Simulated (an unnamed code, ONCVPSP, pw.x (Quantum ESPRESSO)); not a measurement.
# From atom to crystal: ONCV potential for ruthenium

Ru, optimised norm-conserving Vanderbilt (ONCV), made with ONCVPSP 4.0.1.1 (patched build) (PBEsol, scalar-relativistic). Core [Ar] 3d10, reference 4s2 4p6 4d7 5s1. Waves: 4s+5s: rc 2.18 bohr, ncon 3, nbas 6, qcut 7.6 1/bohr, 2 projectors; 4p: rc 2.44 bohr, ncon 4, nbas 7, qcut 6.7 1/bohr, 2 projectors, debl 1.3 Ha; 4d: rc 1.86 bohr, ncon 4, nbas 7, qcut 6.8 1/bohr, local. Local part: the d channel. Core correction: Teter function, fcfact 2.5, rcfact 1.35.

In the p channel the program set the typed energies aside and used -1.704, 0.250 Ha.

Atomic tests: cutoffs needed: 20 Ha and 24 Ha (the cutoffs (Ha) at which the residual kinetic energy of the hardest occupied pseudo-wave falls to 1 and 0.1 mHa per electron); ghost test: no bound ghost flagged; GHOST(+) flagged for s at 234.4 eV; largest excitation error: -22 meV (all-electron minus pseudo) for 4s2 4p6 4d5 5s0, out of 4 test configurations.

Crystal test: bcc Ru in pw.x 7.5, no spin, 15³ k-points, Fermi–Dirac smearing 0.01 Ry, cutoffs 55/220 Ry. The reference is all-electron LAPW (unnamed code) with the same functional, mesh and smearing; V0 and B0 come from Birch–Murnaghan fits to the pressures at five volumes. Errors are pseudo minus all-electron; Δ is the rms difference of the E(V) curves that follow from these fits, minima aligned, over ±6 % about the mean V0. Mesh and smearing are coarse, so the numbers serve the comparison and aren't converged zero-temperature values; the lattice is a test structure that the element need not adopt.

All-electron: a0 = 3.021 Å (V0 = 13.79 Å³/atom), B0 = 307.4 GPa.

Question: How far does the potential miss the all-electron equation of state?

Answer: mean pressure error (GPa): +1.90; a0 (Å): 3.027; a0 error (%): +0.20; B0 error (%): +0.0; Δ (meV/atom): 5.6.

| V (Å³/atom) | P all-electron (GPa) | P pseudo (GPa) |
| --- | --- | --- |
| 13.080 | 18.34 | 20.72 |
| 13.424 | 8.71 | 10.81 |
| 13.768 | 0.38 | 2.25 |
| 14.112 | -6.82 | -5.15 |
| 14.456 | -13.03 | -11.57 |

Question: At the middle volume, how do free energy and pressure move when the wave cutoff is lowered (ecutrho kept at four times it)?

Answer:

```json
{"cutoff (Ry)": "25", "shift of F (meV/atom)": "+6416.0", "shift of P (GPa)": "-273.35"}
{"cutoff (Ry)": "33", "shift of F (meV/atom)": "+944.2", "shift of P (GPa)": "-65.96"}
{"cutoff (Ry)": "44", "shift of F (meV/atom)": "+21.9", "shift of P (GPa)": "-3.67"}
```

The run at the middle volume (120 k-points, 8 iterations) took about 7.3 s on one core of a shared host (AMD EPYC 9R45 96-Core Processor, 96 threads, 376 GiB, load 69).
